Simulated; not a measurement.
A crystal relaxed with r2SCAN has space group Fm-3m (No. 225) and a = 4.923 Å.

| atom | site | x | y | z |
| --- | --- | --- | --- | --- |
| Xx | 4a | 0.0000 | 0.0000 | 0.0000 |
| F | 8c | 0.2500 | 0.7500 | 0.7500 |

r2SCAN gives an indirect gap of 7.34 eV, from X to Γ; the least direct gap is 8.03 eV at Γ. HSE06 gives an indirect gap of 8.70 eV, from X to Γ; the least direct gap is 9.41 eV at Γ. The PBE gap is indirect, 6.50 eV (X to Γ), below the direct gap of 7.17 eV at Γ. Meshes: r2SCAN 10×10×10, HSE06 6×6×6, PBE 10×10×10. r2SCAN's ε∞ is 2.1 in all directions.

Task: Which element is Xx?
A. Ba
B. Zn
C. Sr
D. Mg

Result: D. Xx is Mg: MgF2 (fluorite). Mg has 8 F at 2.13 Å; F has 4 Mg at 2.13 Å.

(Calculated; spin-unpolarised; the phase may be known or hypothetical.)

The meshes of the hybrids are coarse, so their gaps aren't converged to the digits shown.

Cost: 8 timed runs behind this (inputs of 3 atoms) needed 0.92 to 24 s of wall time each (median 7.7 s), on 2 threads of Arm Neoverse V1. The hosts were shared with other jobs. The program was a development build.
